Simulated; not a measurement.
Computed with an electronic-structure code, DFT PBE, scalar-relativistic, plane waves, PAW. All cells share a 420 eV cutoff and Γ-centred k meshes spaced at most about 0.3 Å⁻¹ (about 0.25 or finer for metals, 2π included). No spin polarisation.

These are static total energies at zero pressure.

Compare these two cells of YbCu2Te4, each relaxed at this level.

A.

Space group I-42m (No. 121). a = 6.732 Å, b = 6.732 Å, c = 7.627 Å, α = 90.00°, β = 90.00°, γ = 90.00°
```
atom  site  symmetry       x       y       z
  Yb    2a      -42m  0.0000  0.0000  0.0000
  Cu    4c      222.  0.5000  0.0000  0.0000
  Te    8i       ..m  0.2991  0.2991  0.1454
```

B.

Space group P-42m (No. 111). a = 5.188 Å, b = 5.188 Å, c = 8.130 Å, α = 90.00°, β = 90.00°, γ = 90.00°
```json
{"atom": "Yb", "site": "1a", "symmetry": "-42m", "x": "0.0000", "y": "0.0000", "z": "0.0000"}
{"atom": "Cu", "site": "2f", "symmetry": "222.", "x": "0.0000", "y": "0.5000", "z": "0.5000"}
{"atom": "Te", "site": "4n", "symmetry": "..m", "x": "0.7258", "y": "0.7258", "z": "0.2800"}
```

Question: Which would you expect to be lower, and how large is the difference?

Answer: A is lower, by 46 meV/atom. A has space group I-42m (No. 121), 24.7 Å³/atom and no gap on its mesh; B has space group P-42m (No. 111), 31.3 Å³/atom and no gap. Counting Te atoms around Cu and Yb (those within 1.25 times the shortest such distance or 1.15 times the sum of covalent radii), A has Yb 8, Cu 4 and B has Yb 4, Cu 4. The denser one is the lower, and pressure would at first widen the difference. In A, Yb is surrounded by 4 Te at 3.06 Å, 4 Te at 3.31 Å and 4 Cu at 3.37 Å; Cu has 4 Te at 2.67 Å and 2 Yb at 3.37 Å; Te is surrounded by 2 Cu at 2.67 Å, 1 Yb at 3.06 Å and 1 Yb at 3.31 Å. In B, around Yb lie 4 Te at 3.04 Å; Cu has 4 Te at 2.57 Å; around Te lie 2 Cu at 2.57 Å and 1 Yb at 3.04 Å. Both come from invented guesses. The lowest form computed isn't among them: it has space group Cmmm (No. 65), 30.9 Å³/atom and lies 55 meV/atom below the best shown.

Spin–orbit coupling, which can matter for Te, is left out. In such compounds of Cu and Yb a zero gap at this level may well be an artefact, since no Hubbard U is applied. Cells relaxed within their symmetry can be saddle points. Some types were kept out of the candidates beforehand, so the set may lack a known form.
